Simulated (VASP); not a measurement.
Crystal: TlB.

```
Tl B
1.0
     0.00000    2.91228    2.91228
     2.91228    0.00000    2.91228
     2.91228    2.91228    0.00000
Tl B
1 1
Direct
  0.75000 0.75000 0.75000
  0.00000 0.00000 0.00000
```

The cell was built by a generator and needn't be a form met in nature.

```yaml
Program: VASP 6.6.1
Task: relaxation of cell and atoms
Functional: r2SCAN
Potentials_or_basis: VASP PAW PBE potentials, release 64 (Tl_d, B)
Cutoff: 600 eV
k_mesh: 8 × 8 × 8
Occupations: gaussian, width 0.05 eV
Spin: no spin polarisation
```

At the start: pressure -7.8 GPa; volume 24.70 Å³/atom.

Problem. How do energy, volume and symmetry change on relaxing?

Solution. Over 5 steps the energy falls by 134.1 meV/atom and the volume is 20.17 Å³/atom (-18.3 %); space group F-43m (No. 216, to 0.05 Å).

The path:
| step | energy change (eV) | largest force (eV/Å) | pressure (GPa) | volume (Å³) |
| --- | --- | --- | --- | --- |
| 1 | 0.0000 | 0.0000 | -7.75 | 49.40 |
| 2 | -0.2637 | 0.0000 | -1.43 | 41.34 |
| 3 | -0.2682 | 0.0000 | -0.11 | 40.42 |
| 4 | -0.2682 | 0.0000 | 0.13 | 40.25 |
| 5 | -0.2683 | 0.0000 | -0.01 | 40.34 |

Final structure:
```
CELL_PARAMETERS angstrom
0.00000 2.72218 2.72218
2.72218 0.00000 2.72218
2.72218 2.72218 0.00000
ATOMIC_POSITIONS crystal
Tl 0.75000 0.75000 0.75000
B 0.00000 0.00000 0.00000
```

Caveat: the volume moved by over 15 % at a fixed basis, so the end points are rough; the PAW data sets were made with another functional, which shifts forces and pressure a little.

Run time: the r2SCAN cell relaxation behind this (2 atoms in its input) took 4.9 min of wall time on one MPI rank of Intel Xeon Platinum 8375C (Ice Lake). The command was `mpirun -np 1 vasp_std > vasp.out`. The host was shared with other jobs, which can slow a run.
